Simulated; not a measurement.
## Structure search for Al₅H

Method: DFT PBE, scalar-relativistic, plane waves, PAW. All cells share a 420 eV cutoff and Γ-centred k meshes spaced at most about 0.3 Å⁻¹ (about 0.25 or finer for metals, 2π included). No spin polarisation.

The zero of energy is the elements' standard structures at the same level (H₂ as a molecule); no fitted shifts are applied.

These are static total energies at zero pressure. The comparison covers the computed candidates alone. The k mesh leaves some 4 meV/atom of noise in the energy of each metallic cell. With hydrogen, zero-point motion can shift formation energies by some tens of meV/atom.

Invented guesses were relaxed alike, and ends that match in structure were merged. ΔE counts from the first row. Coordination counts Al atoms around H (those within 1.25 times the shortest such distance or 1.15 times the sum of covalent radii, 1.27 where that leaves under three; a plus sign parts nearer from farther groups; the shortest distance is added where it exceeds 1.18 times the sum of covalent radii). The ends were matched against large subsets of the Crystallography Open Database and the Materials Project, so a missing match doesn't prove that a structure is unreported.

```tsv
#	reached from	type and space group	atoms	Å³/atom	coordination	ΔE (meV/atom)	gap on mesh (eV)	in databases
1	MgTi5 type (P-6m2)	P-6m2 (No. 187)	6	14.4	H 6 from 2.2 Å	0	0.00	no match
2	random cell	P4mm (No. 99)	6	17.1	H 4	92	0.00	no match
3	Mg5Hg type (P-62m)	P-62m (No. 189)	6	15.3	H 12 from 2.8 Å	114	0.00	no match
4	ZrNi5 type (F-43m)	F-43m (No. 216)	6	17.3	H 16 from 3.1 Å	370	0.00	no match
5	random cell	F-43m (No. 216)	6	19.6	H 4	374	0.00	no match
6	CeFe5 type (P6/mmm)	CaCu5, P6/mmm (No. 191)	6	18.4	H 6+12 from 3.0 Å	384	0.00	no match
```

The lowest: Space group P-6m2 (No. 187), hexagonal, a = 2.854 Å, c = 12.290 Å. Al on a site of symmetry 3m has 3 H at 2.19 Å and 10 Al at 2.85–2.88 Å; Al on a second site of symmetry 3m has 12 Al at 2.85–2.87 Å; Al on a site of symmetry -6m2 is surrounded by 12 Al at 2.85–2.87 Å; H has 6 Al at 2.19 Å. Its energy over the elements is +0.16 eV/atom. A positive value: parting into the elements would lower its energy. An observed structure of this formula, if there is one, may be missing.

```cif
data_structure
_symmetry_space_group_name_H-M 'P-6m2'
_symmetry_Int_Tables_number 187
_cell_length_a 2.8541
_cell_length_b 2.8541
_cell_length_c 12.2897
_cell_angle_alpha 90.000
_cell_angle_beta 90.000
_cell_angle_gamma 120.000
_cell_volume 86.70
loop_
_atom_site_label
_atom_site_type_symbol
_atom_site_symmetry_multiplicity
_atom_site_Wyckoff_symbol
_atom_site_fract_x
_atom_site_fract_y
_atom_site_fract_z
_atom_site_occupancy
Al1 Al 2 h 0.33333 0.66667 0.88275 1
Al2 Al 2 g 0.00000 0.00000 0.69150 1
Al3 Al 1 d 0.33333 0.66667 0.50000 1
H1 H 1 a 0.00000 0.00000 0.00000 1
```

The second: Space group P4mm (No. 99), tetragonal, a = 4.101 Å, c = 6.105 Å. Al on a site of symmetry 2mm is surrounded by 3 Al at 2.66–2.67 Å and 4 Al at 2.90 Å; Al on a site of symmetry 4mm is surrounded by 8 Al at 2.67–2.69 Å; Al on a second site of symmetry 2mm is surrounded by 2 H at 2.05 Å, 3 Al at 2.66–2.69 Å and 4 Al at 2.90 Å; H is surrounded by 4 Al at 2.05 Å. Counting Al atoms around H, the first has H 6 from 2.2 Å and the second has H 4. Cells relaxed within their symmetry can be saddle points.

```
CELL_PARAMETERS angstrom
4.10079 0.00000 0.00000
0.00000 4.10079 0.00000
0.00000 0.00000 6.10518
ATOMIC_POSITIONS crystal
Al 0.50000 0.00000 0.70840
Al 0.00000 0.50000 0.70840
Al 0.00000 0.00000 0.42834
Al 0.50000 0.00000 0.14394
Al 0.00000 0.50000 0.14394
H 0.50000 0.50000 0.14996
```

Some structure types and database cells were kept out of the candidates from the start, so a known form may be missing.
